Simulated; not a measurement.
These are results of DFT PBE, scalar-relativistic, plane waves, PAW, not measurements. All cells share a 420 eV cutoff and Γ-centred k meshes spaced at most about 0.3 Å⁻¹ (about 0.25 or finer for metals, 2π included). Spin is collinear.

These are static total energies at zero pressure.

Task: Order these relaxed structures of Yb2Ti by energy, lowest first, with the energy over the lowest of them.
A.
(parallel moments up to 0.2 μB)
```
Yb Ti
1.0
     5.28678    0.00000    0.00000
     0.00000    5.28678    0.00000
     0.00000    0.00000    3.31178
Yb Ti
2 1
Cartesian
  0.0000 2.6434 1.6559
  2.6434 0.0000 1.6559
  0.0000 0.0000 0.0000
```

B.
(parallel moments up to 1.2 μB)
```
Yb Ti
1.0
     5.36720    0.00000    0.00000
    -2.68360    4.64813    0.00000
     0.00000    0.00000    3.14356
Yb Ti
2 1
Cartesian
  0.0000 3.0988 1.5718
  2.6836 1.5494 1.5718
  0.0000 0.0000 0.0000
```

C.
(parallel moments up to 0.5 μB)
```
Yb Ti
1.0
    -3.96199    3.96199    2.74064
     3.96199   -3.96199    2.74064
     3.96199    3.96199   -2.74064
Yb Ti
4 2
Direct
  0.16053 0.33947 0.50000
  0.33947 0.83947 0.17895
  0.83947 0.66053 0.50000
  0.66053 0.16053 0.82105
  0.75000 0.75000 0.00000
  0.25000 0.25000 0.00000
```

Result: C (0 meV/atom), B (92 meV/atom), A (237 meV/atom). Forms: C I4/mcm; B P6/mmm; A P4/mmm. Counting all near atoms (those within 1.25 times the shortest distance at each site; a plus sign parts nearer from farther groups): C has Yb 11, Ti 2+8; B has Yb 5+6, Ti 2+12; A has Yb 6+4, Ti 10. All come from invented guesses. The lowest form computed isn't among them: it has Yb and Ti ordered on fcc sites, space group P-3m1 (No. 164), 26.2 Å³/atom and lies 11 meV/atom below the best shown. Even the lowest of the cells shown lies +0.32 eV/atom against the elements.

The 4f shell of Yb is treated without a Hubbard U. The magnetic state reached may not be the lowest. Cells relaxed within their symmetry can be saddle points. Some candidate types were left out of the draw beforehand, so a known form may be missing.
